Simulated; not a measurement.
This is a single-point calculation with the program on Al₂GaSb₃, ordered on the zincblende lattice (Imm2) with 6 atoms a cell; the level of theory is PBE+SOC. The geometry is the r2SCAN minimum.

```yaml
crystal:
  lattice:
    - [-2.1813106459, 6.537663205, 3.0788242448]
    - [2.1813106459, -6.537663205, 3.0788242448]
    - [2.1813106459, 6.537663205, -3.0788242448]
  atoms:
    - { symbol: Al, position: [0.6662171378, 0.9997544694, 0.6664626684] }
    - { symbol: Sb, position: [0.4152853959, 0.2492321146, 0.1660532812] }
    - { symbol: Al, position: [0.333291801, -0.0002455306, 0.3335373316] }
    - { symbol: Sb, position: [0.0831788334, 0.2492321146, 0.8339467188] }
    - { symbol: Ga, position: [9.81164e-05, 9.81164e-05, 0.0] }
    - { symbol: Sb, position: [0.7519287155, 0.2519287155, 0.5] }
kpoints:
  mp_grid: { grid: [8, 8, 8] }
  band_path:
    path:
      - [0.0, 0.0, 0.0]
      - [0.5, -0.5, 0.5]
      - [0.2778310736, -0.2778310736, 0.7221689264]
      - [-0.2778310736, 0.2778310736, 0.2778310736]
      - [0.3054452974, 0.3054452974, -0.3054452974]
      - [0.6945547026, -0.3054452974, 0.3054452974]
      - [0.0, 0.5, 0.0]
      - [0.25, 0.25, 0.25]
      - [0.5, 0.0, 0.0]
      - [0.328125, 0.328125, -0.328125]
    npoints: 1
hamiltonian:
  xc: pbe
scf:
  occupations: { method: fermi_dirac, width: 0.02 }
  n_extra_bands: 10
magnetization:
  noncollinear: true
  spin_orbit: true
output:
  forces: true
  stress: true
  eigenvalues: true
```

The output follows, shortened, with numbered blanks.
```
Functional definition: PBE
Crystal: 6 atoms, lattice volume = 175.624 Å³
Basis set: ecut = 420 eV, 3421 PW (Γ), FFT grids on a1+a2, a2+a3, a3
Bands: 74, of which v1, the nominal top of the filled ones, is band 64 counted from 1 (63 counted from 0)
Symmetry: 4 space group operations + 4 with time reversal
Magnetic group: BNS 44.230 (UNI 328)
k-points: 95 of 512 (time reversal used)
preconditioner: auto → Resta (q_TF=auto, 2.306 Å⁻¹)  ε∞=3.5  [insulator: Δε(μ)=0.653 eV  σ=0.020 eV  ℏωp=16.3 eV]
SCF 1 converged in 8 iterations: F = -24319.792063 eV  dr2 = 6.83e-8
SCF converged after 8 iterations
Free energy (F): -24319.792063 eV
Fermi energy:    7.057674 eV
--- Forces (eV/Å), atoms counted from 1 ---
[1]
--- Stress (GPa, compression-positive) ---
        1.391782       0.000000       0.000000
        0.000000       1.442719       0.000000
        0.000000       0.000000       1.457464
  P = ⅓ Tr σ = 1.4307 GPa (14.307 kbar)
--- Band table (eV; the first three rows and the last of 95) ---
  k-point 0: bands = […, 4.8727, 4.8727, 6.0672, 6.0672, 6.7451, 6.7451, 6.7508, 6.7508, 7.4423, 7.4423, 8.3937, 8.3937, 8.4657, 8.4657, …]
  k-point 1: bands = […, 4.4989, 4.6175, 5.2224, 5.2952, 5.9980, 6.1526, 6.4603, 6.5123, 8.2923, 8.3655, 9.0889, 9.1838, 9.3200, 9.4037, …]
  k-point 2: bands = […, 3.8141, 3.8946, 4.0829, 4.2371, 5.1860, 5.4158, 5.9386, 6.0689, 8.7082, 8.8730, 9.2883, 9.3616, 9.4330, 9.4470, …]
  k-point 94: bands = […, 4.5891, 4.5891, 4.8288, 4.8288, 6.0420, 6.0420, 6.1333, 6.1333, 7.7349, 7.7349, 7.7914, 7.7914, 8.7682, 8.7682, …]
```

Q: Give the withheld lines. They hold the forces.

A:
```
[1]
  atom   1  Al      0.00000      0.00182      0.00553
  atom   2  Sb      0.00000      0.04717      0.02972
  atom   3  Al      0.00000    -0.00182      0.00553
  atom   4  Sb      0.00000    -0.04717      0.02972
  atom   5  Ga      0.00000      0.00000    -0.00716
  atom   6  Sb      0.00000      0.00000    -0.06334
```

The file bands.tsv (bands near the Fermi energy, numbered from 0, rounded):
```tsv
# k_distance	band_54	band_55	band_56	band_57	band_58	band_59	band_60	band_61	band_62	band_63	band_64	band_65	band_66	band_67	band_68	band_69	band_70	band_71
# fermi_ev = 7.057674
# [0, 0, 0] at k_distance = 0.000000
# [0.5, -0.5, 0.5] at k_distance = 0.480538
# [0.2778310736, -0.2778310736, 0.7221689264] at k_distance = 1.120487
# [-0.2778310736, 0.2778310736, 0.2778310736] at k_distance = 1.627067
# [0.3054452974, 0.3054452974, -0.3054452974] at k_distance = 2.641468
# [0.6945547026, -0.3054452974, 0.3054452974] at k_distance = 3.172627
# [0, 0.5, 0] at k_distance = 4.045717
# [0.25, 0.25, 0.25] at k_distance = 4.285985
# [0.5, 0, 0] at k_distance = 5.006101
# [0.328125, 0.328125, -0.328125] at k_distance = 5.294457
# levels_relative_to = fermi_ev
0.000	-2.215	-2.215	-2.185	-2.185	-0.991	-0.991	-0.313	-0.313	-0.307	-0.307	0.385	0.385	1.336	1.336	1.408	1.408	2.406	2.406
0.481	-2.673	-2.673	-2.469	-2.469	-2.229	-2.229	-1.016	-1.016	-0.924	-0.924	0.677	0.677	0.734	0.734	1.711	1.711	2.042	2.042
1.120	-2.925	-2.925	-2.787	-2.778	-2.624	-2.611	-2.540	-2.522	-1.792	-1.772	0.705	0.736	0.944	0.956	1.340	1.343	1.599	1.634
1.627	-2.925	-2.925	-2.787	-2.778	-2.624	-2.611	-2.540	-2.522	-1.792	-1.772	0.705	0.736	0.944	0.956	1.340	1.343	1.599	1.634
2.641	-2.157	-2.157	-1.626	-1.626	-1.569	-1.569	-1.229	-1.229	-1.193	-1.193	0.323	0.323	0.932	0.932	0.970	0.970	1.982	1.982
3.173	-2.157	-2.157	-1.626	-1.626	-1.569	-1.569	-1.229	-1.229	-1.193	-1.193	0.323	0.323	0.932	0.932	0.970	0.970	1.982	1.982
4.046	-3.552	-3.552	-2.679	-2.679	-2.546	-2.546	-1.692	-1.692	-1.308	-1.308	0.451	0.451	2.511	2.511	2.710	2.710	3.026	3.026
4.286	-3.323	-3.283	-2.812	-2.735	-2.597	-2.560	-1.866	-1.822	-1.763	-1.720	1.287	1.418	1.746	1.838	2.903	2.912	2.962	2.964
5.006	-2.068	-2.068	-1.883	-1.883	-1.766	-1.766	-1.686	-1.686	-1.311	-1.311	0.395	0.395	1.521	1.521	1.710	1.710	2.788	2.788
5.294	-2.267	-2.267	-1.549	-1.549	-1.510	-1.510	-1.161	-1.161	-1.113	-1.113	0.274	0.274	0.862	0.862	0.930	0.930	1.792	1.792
```
In order the rows are Γ, X, F₀, Σ₀, Λ₀, G₀, R, W, S, G₀–X (0.12).

Run as `dft run input.yaml --threads 4 --pin off --max-ram 6451MiB --backend cpu --events-out ev --progress --plain --runs-dir out`.

Q: It ran on 4 threads of Arm Neoverse V1, on a shared host. About how long did it take, and how much host memory at the peak?

A: About 2.1 min, with a peak of 2.5 GiB.

These are computed values for a non-magnetic cell that may be hypothetical; none is a measurement.
